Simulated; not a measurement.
Theory: DFT PBE, scalar-relativistic, plane waves, PAW. All cells share a 420 eV cutoff and Γ-centred k meshes spaced at most about 0.3 Å⁻¹ (about 0.25 or finer for metals, 2π included). No spin polarisation in the final relaxations.

All energies are static (0 K, no zero-point motion).

Compare these two cells of P₃C₂, each relaxed at this level.

1. Space group R-3m (No. 166), trigonal, a = 2.880 Å, c = 27.001 Å. Around P on a site of symmetry 3m lie 3 C at 1.78 Å; P on a site of symmetry -3m is surrounded by 6 P at 2.88 Å and 6 C at 3.09 Å; C has 3 P at 1.78 Å, 6 C at 2.88 Å and 3 P at 3.09 Å.

2. Space group P-3m1 (No. 164), trigonal, a = 2.885 Å, c = 9.876 Å. P on a site of symmetry -3m is surrounded by 12 P at 2.88–2.98 Å; P on a site of symmetry 3m is surrounded by 3 C at 1.76 Å and 9 P at 2.88–2.98 Å; C is surrounded by 3 P at 1.76 Å.

Question: Which would you expect to be lower, and how large is the difference?

Answer: Cell 2 is lower, by 92 meV/atom. Cell 1 has space group R-3m (No. 166), 12.9 Å³/atom and no gap on its mesh; cell 2 has space group P-3m1 (No. 164), 14.2 Å³/atom and no gap. Counting C atoms around P (those within 1.25 times the shortest such distance or 1.15 times the sum of covalent radii; the shortest distance is added where it is long for a bond; a slash parts the counts of unlike sites), cell 1 has P 3/6 from 3.1 Å and cell 2 has P 3/6 from 3.5 Å. Even the lower one lies +0.77 eV/atom against the reference forms of the elements (uncorrected), so neither is stable at this level. Both come from invented guesses. A third cell relaxed alike, in P-3m1, lies 189 meV/atom below the lower of the two.

Weakly bound directions are ill-defined at this level, which has no dispersion term (R-3m, P-3m1), and this can change margins and order among such cells. In R-3m, P-3m1 an odd number of electrons in the primitive cell allows no gap without spin; a larger cell or a magnetic state could open one. Cells relaxed within their symmetry can be saddle points.

Timing: 3 of the runs behind this (PBE cell relaxation; inputs of 5 atoms) needed 95 s to 13 min of wall time each, on one thread of Intel Xeon at 2.5 GHz (Skylake/Cascade Lake). Launch command: `dft run input.yaml --threads 1 --pin off --max-ram 2560MiB --backend cpu --events-out ev --progress --plain --runs-dir out`. The hosts were shared with other jobs. The program was a development build.
